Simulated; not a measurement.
Run, K₄BeAs₂

input.yaml

```yaml
crystal:
  lattice:
    - [5.717776, 0.0, 0.0]
    - [-2.858888, 4.951739, 0.0]
    - [0.0, -3.301156, 8.571885]
  atoms:
    - { symbol: As, position: [0.07885, 0.1577, 0.23655] }
    - { symbol: As, position: [0.92115, 0.8423, 0.76345] }
    - { symbol: K, position: [0.37662, 0.75324, 0.12986] }
    - { symbol: K, position: [0.62338, 0.24676, 0.87014] }
    - { symbol: K, position: [0.20862, 0.41724, 0.62586] }
    - { symbol: K, position: [0.79138, 0.58276, 0.37414] }
    - { symbol: Be, position: [0.0, 0.0, 0.0] }
  symmetry: { tolerance: 0.0003 }
kpoints:
  mp_grid: { grid: [6, 6, 6], shift: [0, 0, 0] }
  band_path:
    path:
      - [0.0, 0.0, 0.0]
      - [0.0, 0.0, 0.5]
      - [0.61722887, -0.30861444, 0.5]
      - [0.69138556, -0.38277113, 0.19138556]
      - [0.5, 0.0, 0.0]
      - [0.0, 0.0, 0.0]
      - [0.69138556, -0.34569278, 0.0]
      - [0.65430722, -0.34569278, 0.34569278]
      - [0.5, -0.5, 0.5]
      - [0.0, 0.0, 0.0]
    npoints: 6
magnetization:
  spin_polarized: false
scf:
  occupations: { method: fermi_dirac }
  lower_state_search: "off"
  max_iter: 200
hamiltonian:
  pseudopotentials: { kind: paw }
  xc: pbesol
basis:
  ecutwfc: 420
  fft_grid_basis: typed
output:
  forces: true
  stress: true
  eigenvalues: true
  bader: true
  populations: true
  elf: true
  write_potential: true
  volumetric_format: npy
  dos:
    e_range: [-12, 8]
    de: 0.05
    projected: { site_lists: { As: [As], Be: [Be], K: [K] } }
checkpoint:
  read: saved_state
```

The run starts from an earlier solution of this cell. 

Excerpt of what it printed:

```
Warning: crystal.lattice misses the space group found at crystal.symmetry.tolerance 3.0e-4 in a digit that the deck types, which is why this is a warning: making the lattice exact moves one of its numbers by a whole unit of that number's last typed decimal, or more. The operation that it misses by the most changes a squared length by the fraction 6.80e-7.
Pseudopotentials: kind: paw
Pseudopotential: As, paw, valence charge 15, recommended cutoff 420 eV (normal), As.paw
Pseudopotential: K, paw, valence charge 9, recommended cutoff 420 eV (normal), K.paw
Pseudopotential: Be, paw, valence charge 2, recommended cutoff 420 eV (normal), Be.paw
Functional definition: PBEsol
  exchange = pbesol_x
  correlation = pbesol_c
Crystal: 7 atoms, lattice volume = 242.695 Å³
Basis set: ecut = 420 eV, 4781 PW (Γ), exchange–correlation on 80×80×128 points (8 copies of the dense FFT grid, shifted against one another)
Bands: 41, of which v1, the nominal top of the filled ones, is band 34 counted from 1 (33 counted from 0)
Symmetry: 12 space group operations
Space group: R-3m (ITA 166), of the structure as read, at distance tolerance 1.9e-3 Å
k-points: 32 of 216
Initial density: read from a saved state, or passed on in memory by an earlier SCF of this step, an earlier step, the calling program or the single point that the run made first
Functional: x = pbesol(κ = 0.804, μ = 0.1235), c = pbesol(β = 0.046)
SCF iter   1: F=—  Δρ=2.97e-4  dr2=3.09e-4
SCF iter   2: F=—  Δρ=1.38e-4  dr2=5.09e-5
SCF iter   3: F=—  Δρ=5.01e-5  dr2=1.08e-5
SCF iter   4: F=—  Δρ=1.64e-5  dr2=8.58e-7
SCF iter   5: F=-15783.1773 eV  Δρ=3.95e-6  dr2=4.59e-8
Free energy (F): -15783.1773 eV
Harris-Foulkes:  -15783.1773 eV  (|F-HF|=7.95e-8)
Internal energy: -15783.1752 eV  (E = F + TS)
E sigma→0 (E₀):  -15783.1763 eV
Entropy (-TS):   -0.0022 eV (-0.311 meV/atom)
Fermi energy:    4.2160 eV
--- Per-component energies (eV) ---
  E_band       = -1049.9478
  E_kinetic    = 1239.4388
  E_local      = -7265.8704  (includes V_loc(G=0)·N_el)
  E_nonlocal   = -1276.5452
  E_hartree    = 3371.2055
  E_xc         = -708.8744
  E_vxc        = -831.3718  (∫ρ·V_xc dr)
  E_paw        = -6691.1268  (= ΣΔE_a)
  E_vpaw       = 341.9980  (= ΣTr[D̂ρ^β])
  E_aug_tail   = 0.0000  (compensation charges beyond the density's cutoff)
  E_ewald      = -4453.7766
  E_core_change = 2.3739  (= ΣΔE_core)
  E_smearing   = -0.0022  (= −TS)
--- Stress (GPa, compression-positive) ---
       -0.7982       0.0000       0.0000
        0.0000      -0.7982       0.0000
        0.0000       0.0000       1.2227
  P = ⅓ Tr σ = -0.1245 GPa (-1.245 kbar)
--- Bader charges: 7 sites ---
  site symbol  charge [e]  shift [e]
     0     As     -2.1372     0.0001
     1     As     -2.1372     0.0001
     2      K      0.7199     0.0000
     3      K      0.7199     0.0000
     4      K      0.7251     0.0000
     5      K      0.7251     0.0000
     6     Be      1.3845     0.0002
```

Origin: a known structure type with other elements, at an estimated volume, so it need not be a known compound.

The run behind this (7 atoms in its input) took 1.9 min on one thread (processor not recorded). The program was a development build.
